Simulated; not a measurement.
# Transmission past a defect: V wire along [110], 5 atoms a period, W in place of one V, part 3 of 5

What does the defect do to the conductance?

DFT PBE, plane waves, PAW; relaxation of a wire's period (the session's first sound run).

So far. Step 2 (The relaxed wire): The cell's length comes to 4.376 Å with an absolute moment of 2.67 μB a cell. Step 3 (The perfect wire): At the computed energy nearest the Fermi level there are 0 spin-up and 0 spin-down channels.

## 4. Relaxing the junction

This step: DFT PBE, plane waves, PAW; relaxation of a junction in a wire, ends held.

System of this step: V wire along [110], 5 atoms a period, W in place of one V. The cell holds 35 atoms: 34 V and 1 W. Its edges and angles: a = 9.790 Å, b = 8.914 Å, c = 30.632 Å, α = 90.0°, β = 90.0°, γ = 90.0°. Regions: held atoms, 20 atoms (20 V); free atoms, 15 atoms (14 V and 1 W). Vacuum lies along a and b. The structure's axis is c.

15 atoms at the defect are free to relax, while 20 stay where the perfect wire has them, so that the ends still repeat as a lead. The cutoff is set under the files' recommended one to save time.

Contents of input.yaml:

```yaml
crystal:
  lattice:
    - [9.79, 0.0, 0.0]
    - [0.0, 8.914, 0.0]
    - [0.0, 0.0, 30.6318155042]
  atoms:
    - { symbol: V, position: [0.470693204, 0.465307103, 0.0], spin: -0.32 }
    - { symbol: V, position: [0.364637798, 0.508634727, 0.071428571], spin: 0.44 }
    - { symbol: V, position: [0.574637023, 0.593635322, 0.071428571], spin: -0.08 }
    - { symbol: V, position: [0.561721987, 0.35068952, 0.071428571], spin: -0.08 }
    - { symbol: V, position: [0.681016833, 0.463211736, 0.0], spin: 0.84 }
    - { symbol: V, position: [0.470693204, 0.465307103, 0.142857143], spin: -0.32 }
    - { symbol: V, position: [0.364637798, 0.508634727, 0.214285714], spin: 0.44 }
    - { symbol: V, position: [0.574637023, 0.593635322, 0.214285714], spin: -0.08 }
    - { symbol: V, position: [0.561721987, 0.35068952, 0.214285714], spin: -0.08 }
    - { symbol: V, position: [0.681016833, 0.463211736, 0.142857143], spin: 0.84 }
    - { symbol: V, position: [0.470693204, 0.465307103, 0.285714286], spin: -0.32 }
    - { symbol: V, position: [0.364637798, 0.508634727, 0.357142857], spin: 0.44 }
    - { symbol: V, position: [0.574637023, 0.593635322, 0.357142857], spin: -0.08 }
    - { symbol: V, position: [0.561721987, 0.35068952, 0.357142857], spin: -0.08 }
    - { symbol: V, position: [0.681016833, 0.463211736, 0.285714286], spin: 0.84 }
    - { symbol: V, position: [0.470693204, 0.465307103, 0.428571429], spin: -0.32 }
    - { symbol: V, position: [0.364637798, 0.508634727, 0.5], spin: 0.44 }
    - { symbol: W, position: [0.574637023, 0.593635322, 0.5], spin: 2.0 }
    - { symbol: V, position: [0.561721987, 0.35068952, 0.5], spin: -0.08 }
    - { symbol: V, position: [0.681016833, 0.463211736, 0.428571429], spin: 0.84 }
    - { symbol: V, position: [0.470693204, 0.465307103, 0.571428571], spin: -0.32 }
    - { symbol: V, position: [0.364637798, 0.508634727, 0.642857143], spin: 0.44 }
    - { symbol: V, position: [0.574637023, 0.593635322, 0.642857143], spin: -0.08 }
    - { symbol: V, position: [0.561721987, 0.35068952, 0.642857143], spin: -0.08 }
    - { symbol: V, position: [0.681016833, 0.463211736, 0.571428571], spin: 0.84 }
    - { symbol: V, position: [0.470693204, 0.465307103, 0.714285714], spin: -0.32 }
    - { symbol: V, position: [0.364637798, 0.508634727, 0.785714286], spin: 0.44 }
    - { symbol: V, position: [0.574637023, 0.593635322, 0.785714286], spin: -0.08 }
    - { symbol: V, position: [0.561721987, 0.35068952, 0.785714286], spin: -0.08 }
    - { symbol: V, position: [0.681016833, 0.463211736, 0.714285714], spin: 0.84 }
    - { symbol: V, position: [0.470693204, 0.465307103, 0.857142857], spin: -0.32 }
    - { symbol: V, position: [0.364637798, 0.508634727, 0.928571429], spin: 0.44 }
    - { symbol: V, position: [0.574637023, 0.593635322, 0.928571429], spin: -0.08 }
    - { symbol: V, position: [0.561721987, 0.35068952, 0.928571429], spin: -0.08 }
    - { symbol: V, position: [0.681016833, 0.463211736, 0.857142857], spin: 0.84 }
magnetization:
  spin_polarized: true
kpoints:
  mp_grid: { grid: [1, 1, 1] }
scf:
  occupations: { method: fermi_dirac, width: 0.1 }
hamiltonian:
  xc: pbe
relax:
  constraints:
    - { sites: [0, 1, 2, 3, 4, 5, 6, 7, 8, 9, 25, 26, 27, 28, 29, 30, 31, 32, 33, 34] }
  f_tol: 0.07
  max_steps: 30
basis:
  ecutwfc: "340 eV"
```

Command:

```sh
$ dft run input.yaml --threads 4 --pin off --max-ram 16384MiB --backend cpu --events-out ev --progress --plain --runs-dir out
```

Numbers of over 12 decimals in the logs are rounded to 6 here.

The program printed:

```text
[...]
Warning: crystal.symmetry: narrowed to the stabiliser of the relax constraints — unitary ops 2 → 1; lowered at sites 10, 14, 25, 29 (the operations that carried what is held of a site onto what its image site leaves free; the constrained walk keeps no symmetry that its constraints do not admit)
[...]
Crystal: 35 atoms, lattice volume = 2673.179 Å³
Basis set: ecut = 340 eV, 38095 PW (Γ), exchange–correlation on 120×108×384 points (8 copies of the dense FFT grid, shifted against one another)
Bands: 283, of which v1, the nominal top of the filled ones, is band 228 counted from 1 (227 counted from 0)
Symmetry: 1 space group operations
k-points: 1
[...]
Starting moments: Σ|m| = 14.24 μB on 35 of 35 sites
[...]
SCF iter   1: F=—  HF=-109324.514326 eV  |F-HF|=—  |Δ(HF+E_count)|=         —  Δρ=2.55e-2 (↑2.55e-2 ↓2.50e-2)  dr2=2.74e2  dr2_m=7.16e-1  M=4.581 μB ∫|m|=10.995 μB  β_m=0.30  ethr=3.10e-3  ⟨swp⟩=7.0  Hψ=2518  notcnv=0
[...]
SCF iter  18: F=-109335.168463 eV  HF=-109335.168467 eV  |F-HF|=3.86e-6  |Δ(HF+E_count)|=   4.36e-6  Δρ=7.82e-6 (↑6.08e-6 ↓7.82e-6)  dr2=5.08e-6  dr2_m=6.20e-7  M=7.168 μB ∫|m|=17.969 μB  ethr=3.80e-9  ⟨swp⟩=1.0  Hψ=1396  notcnv=0
SCF 1 converged in 18 iterations: F = -109335.168463 eV  dr2 = 5.08e-6
[...]
relax step   1: F+E_penalty+E_count = -109335.16846344 eV  Δ(F+E_penalty+E_count) = +0.000e0 eV  max|allowed force component| = 2.234e0 eV/Å  Δτ_max = 0.0000 Å  (18 SCF iters, dr2 threshold 1.00e-4 eV, accepted)
[...]
SCF iter   9: F=-109335.320202 eV  HF=-109335.320238 eV  |F-HF|=3.61e-5  |Δ(HF+E_count)|=   1.19e-5  Δρ=1.90e-5 (↑1.90e-5 ↓1.44e-5)  dr2=4.26e-5  dr2_m=1.58e-6  M=7.059 μB ∫|m|=17.847 μB  ethr=7.64e-9  ⟨swp⟩=1.0  Hψ=1700  notcnv=0
SCF 2 converged in 9 iterations: F = -109335.320202 eV  dr2 = 4.26e-5
relax step   2: F+E_penalty+E_count = -109335.32020220 eV  Δ(F+E_penalty+E_count) = -1.517e-1 eV  max|allowed force component| = 2.572e-1 eV/Å  Δτ_max = 0.1176 Å  (9 SCF iters, dr2 threshold 1.00e-4 eV, accepted)
SCF iter   1: F=—  HF=-109335.313034 eV  |F-HF|=—  |Δ(HF+E_count)|=         —  Δρ=7.53e-4 (↑7.53e-4 ↓6.40e-4)  dr2=3.36e-2  dr2_m=3.33e-3  M=7.041 μB ∫|m|=17.800 μB  β_m=0.65  ethr=9.40e-5  ⟨swp⟩=6.0  Hψ=1577  notcnv=0
[...]
SCF iter  14: F=-109335.331695 eV  HF=-109335.331695 eV  |F-HF|=6.09e-8  |Δ(HF+E_count)|=   5.68e-8  Δρ=7.90e-7 (↑7.41e-7 ↓7.90e-7)  dr2=6.65e-8  dr2_m=2.88e-9  M=7.032 μB ∫|m|=17.800 μB  ethr=1.33e-11  ⟨swp⟩=1.5  Hψ=1680  notcnv=0
SCF 3 converged in 14 iterations: F = -109335.331695 eV  dr2 = 6.65e-8
relax step   3: F+E_penalty+E_count = -109335.33169506 eV  Δ(F+E_penalty+E_count) = -1.149e-2 eV  max|allowed force component| = 1.084e-1 eV/Å  Δτ_max = 0.0382 Å  (14 SCF iters, accepted)
[...]
relax step   4: F+E_penalty+E_count = -109335.33419569 eV  Δ(F+E_penalty+E_count) = -2.501e-3 eV  max|allowed force component| = 1.937e-1 eV/Å  Δτ_max = 0.0458 Å  (17 SCF iters, accepted)
[...]
relax step   5: F+E_penalty+E_count = -109335.33963092 eV  Δ(F+E_penalty+E_count) = -5.435e-3 eV  max|allowed force component| = 5.531e-2 eV/Å  Δτ_max = 0.0220 Å  (12 SCF iters, dr2 threshold 6.67e-6 eV, accepted)
[...]
SCF iter   6: F=-109335.339632 eV  HF=-109335.339632 eV  |F-HF|=7.58e-8  |Δ(HF+E_count)|=   1.19e-8  Δρ=7.39e-7 (↑6.42e-7 ↓7.39e-7)  dr2=8.24e-8  dr2_m=2.41e-9  M=6.824 μB ∫|m|=17.369 μB  ethr=5.11e-12  ⟨swp⟩=1.0  Hψ=1769  notcnv=0
SCF 6 converged in 6 iterations: F = -109335.339632 eV  dr2 = 8.24e-8
relax step   6: F+E_penalty+E_count = -109335.33963197 eV  Δ(F+E_penalty+E_count) = -1.043e-6 eV  max|allowed force component| = 5.465e-2 eV/Å  Δτ_max = 0.0000 Å  (6 SCF iters, accepted)
SCF converged after 6 iterations
Magnetization: 6.8245 μB (231.4122 up, 224.5878 down)
Absolute magnetization: 17.3824 μB (∫|ρ↑−ρ↓|, with the PAW one-centre terms)
[...]
Per-site moments (μB) at R_I (Å): [(-0.297808, 0.849401), (0.492096, 0.903817), (-0.099416, 0.894839), (-0.095824, 0.894839), (0.834198, 0.849401), (-0.297070, 0.849401), (0.486615, 0.903817), (-0.101395, 0.894839), (-0.100183, 0.894839), (0.835378, 0.849401), (-0.287244, 0.849141), (0.554922, 0.916516), (-0.121484, 0.900487), (-0.124905, 0.900487), (0.832706, 0.849141), (-0.212121, 0.843025), (0.123233, 0.952954), ( [...]
Free energy (F): -109335.339632 eV
[...]
Internal energy: -109334.097823 eV  (E = F + TS)
E sigma→0 (E₀):  -109334.718728 eV
Entropy (-TS):   -1.241809 eV (-35.480 meV/atom)
Fermi energy:    0.298578 eV
[...]
--- Forces (eV/Å), atoms counted from 1 ---
  atom   1  V      0.06346086     0.00701583     0.00060970
  atom   2  V     -0.11217556    -0.02843647     0.00206693
  atom   3  V      0.06181736     0.11342982     0.00283271
  atom   4  V     -0.00626394    -0.07045755     0.00047556
  atom   5  V     -0.00782253    -0.02270799    -0.00099432
  atom   6  V      0.05446918     0.00226421    -0.00104350
  atom   7  V     -0.13376649    -0.00542297    -0.02457452
  atom   8  V      0.09382557     0.11481825    -0.01608527
  atom   9  V      0.02766181    -0.09346921    -0.04042235
  atom  10  V     -0.00265319    -0.01659458    -0.01007371
  atom  11  V     -0.00476072    -0.01333615    -0.01877951
  atom  12  V     -0.01246737    -0.00060057     0.00356197
  atom  13  V      0.00829196    -0.00791317    -0.00900712
  atom  14  V      0.00650558    -0.00316838     0.01162640
  atom  15  V      0.00068511     0.00487904     0.00925026
  atom  16  V      0.05465428     0.01302099    -0.04269565
  atom  17  V      0.01068232    -0.04780580     0.00091986
  atom  18  W     -0.01960427     0.00550158    -0.00220715
  atom  19  V     -0.02782180     0.05121680    -0.00151958
  atom  20  V     -0.04620569    -0.00300854    -0.04041097
  atom  21  V      0.04823289     0.00605888     0.04686608
  atom  22  V     -0.01202392     0.00595937    -0.00803961
  atom  23  V      0.01029323    -0.01627894     0.00783294
  atom  24  V      0.01002761     0.00068474    -0.00486581
  atom  25  V     -0.03533927    -0.00281402     0.04154394
  atom  26  V      0.03193300    -0.00834491     0.14722000
  atom  27  V     -0.11019962    -0.02783186    -0.00437751
  atom  28  V      0.06530663     0.10912306     0.00258330
  atom  29  V     -0.01311700    -0.06503177     0.00286130
  atom  30  V     -0.00219869    -0.00174792    -0.05737333
  atom  31  V      0.05926719     0.00775986     0.00110279
  atom  32  V     -0.11419254    -0.02883759     0.00024620
  atom  33  V      0.06248298     0.11290070    -0.00139112
  atom  34  V     -0.00396415    -0.07015455     0.00055095
  atom  35  V     -0.00556337    -0.02042173     0.00170810
  max |Σ_I F_I| component: 5.43e-4 eV/Å
--- Relaxed structure (6 steps of the walk, 6 accepted, 0 SCFs on fresh bases) ---
  F+E_penalty+E_count = -109335.33963197 eV   max|allowed force component| = 5.465e-2 eV/Å
  atoms:
    - { symbol: V, position: [0.470693204, 0.465307, 0.0] }
    - { symbol: V, position: [0.364637798, 0.508634727, 0.071429] }
    - { symbol: V, position: [0.574637023, 0.593635322, 0.071429] }
    - { symbol: V, position: [0.561722, 0.35068952, 0.071429] }
    - { symbol: V, position: [0.681016833, 0.463211736, 0.0] }
    - { symbol: V, position: [0.470693204, 0.465307, 0.142857143] }
    - { symbol: V, position: [0.364637798, 0.508634727, 0.214285714] }
    - { symbol: V, position: [0.574637023, 0.593635322, 0.214285714] }
    - { symbol: V, position: [0.561722, 0.35068952, 0.214285714] }
    - { symbol: V, position: [0.681016833, 0.463211736, 0.142857143] }
    - { symbol: V, position: [0.470987, 0.464649, 0.285228] }
    - { symbol: V, position: [0.361433, 0.503640, 0.356047] }
    - { symbol: V, position: [0.572706, 0.594664, 0.356490] }
    - { symbol: V, position: [0.559856, 0.350176, 0.356663] }
    - { symbol: V, position: [0.681231, 0.462531, 0.286023] }
    - { symbol: V, position: [0.470781, 0.467276, 0.427729] }
    - { symbol: V, position: [0.366491, 0.500648, 0.499945] }
    - { symbol: W, position: [0.585733, 0.596501, 0.499873] }
    - { symbol: V, position: [0.564234, 0.345691, 0.499865] }
    - { symbol: V, position: [0.679485, 0.462299, 0.427690] }
    - { symbol: V, position: [0.471334, 0.466930, 0.572050] }
    - { symbol: V, position: [0.361908, 0.504259, 0.643459] }
    - { symbol: V, position: [0.573385, 0.594993, 0.643221] }
    - { symbol: V, position: [0.560899, 0.350745, 0.643140] }
    - { symbol: V, position: [0.680190, 0.462511, 0.571977] }
    - { symbol: V, position: [0.470693204, 0.465307, 0.714285714] }
    - { symbol: V, position: [0.364637798, 0.508634727, 0.785714286] }
    - { symbol: V, position: [0.574637023, 0.593635322, 0.785714286] }
    - { symbol: V, position: [0.561722, 0.35068952, 0.785714286] }
    - { symbol: V, position: [0.681016833, 0.463211736, 0.714285714] }
    - { symbol: V, position: [0.470693204, 0.465307, 0.857143] }
    - { symbol: V, position: [0.364637798, 0.508634727, 0.928571429] }
    - { symbol: V, position: [0.574637023, 0.593635322, 0.928571429] }
    - { symbol: V, position: [0.561722, 0.35068952, 0.928571429] }
    - { symbol: V, position: [0.681016833, 0.463211736, 0.857143] }
```

The job ended after 5.5 min (4 threads of Arm Neoverse V1, shared host; peak memory 3.1 GiB; 21 min of CPU time).

Relaxation path:

| step | energy less that of the first step (eV) | largest force component (eV/Å) |
| --- | --- | --- |
| 1 | 0.0000 | 2.2336 |
| 2 | -0.1517 | 0.2572 |
| 3 | -0.1632 | 0.1085 |
| 4 | -0.1657 | 0.1937 |
| 5 | -0.1712 | 0.0553 |
| 6 | -0.1712 | 0.0547 |

The atoms that moved most (Å):

| atom | dx | dy | dz | length |
| --- | --- | --- | --- | --- |
| W18 | 0.109 | 0.026 | -0.004 | 0.112 |
| V17 | 0.018 | -0.071 | -0.002 | 0.073 |
| V12 | -0.031 | -0.045 | -0.034 | 0.064 |
| V19 | 0.025 | -0.045 | -0.004 | 0.051 |
| V22 | -0.027 | -0.039 | 0.018 | 0.051 |
| V20 | -0.015 | -0.008 | -0.027 | 0.032 |
| V16 | 0.001 | 0.018 | -0.026 | 0.031 |
| V13 | -0.019 | 0.009 | -0.020 | 0.029 |

This step gave:

```yaml
energy_at_zero_smearing: -109334.7187 eV
total_moment: 6.824 μB
absolute_moment: 17.38 μB
```

Site moment by element, in μB:

| element | atoms | mean | spread (r.m.s.) | least | largest |
| --- | --- | --- | --- | --- | --- |
| V | 34 | 0.155 | 0.406 | -0.298 | 0.835 |
| W | 1 | -0.019 | 0.000 | -0.019 | -0.019 |

The atoms farthest from the mean of their element:

| atom | x, y, z (Å) | site moment (μB) |
| --- | --- | --- |
| V10 | 6.67, 4.13, 4.38 | 0.835 |
| V5 | 6.67, 4.13, 0.00 | 0.834 |
| V35 | 6.67, 4.13, 26.26 | 0.834 |
| V30 | 6.67, 4.13, 21.88 | 0.833 |
| V15 | 6.67, 4.12, 8.76 | 0.833 |
| V1 | 4.61, 4.15, 0.00 | -0.298 |
| V31 | 4.61, 4.15, 26.26 | -0.297 |
| V6 | 4.61, 4.15, 4.38 | -0.297 |

The largest force component on a free atom ends at 0.055 eV/Å, under the limit of 0.07. W ends nearest to V at 2.25 Å, V at 2.31 Å, V at 2.68 Å, V at 2.68 Å, V at 2.73 Å and V at 2.73 Å.

[end of part 3 of 5]

[Logs are printed without paths, hosts, clocks, repeated set-up lines and the standing remarks that a program may print on its own settings, such as how far it seeks lower states.]

[Hosts, paths, dates, database ids (printed as entryN), source tags and the programs' standing remarks are cut or masked in the printed files.]
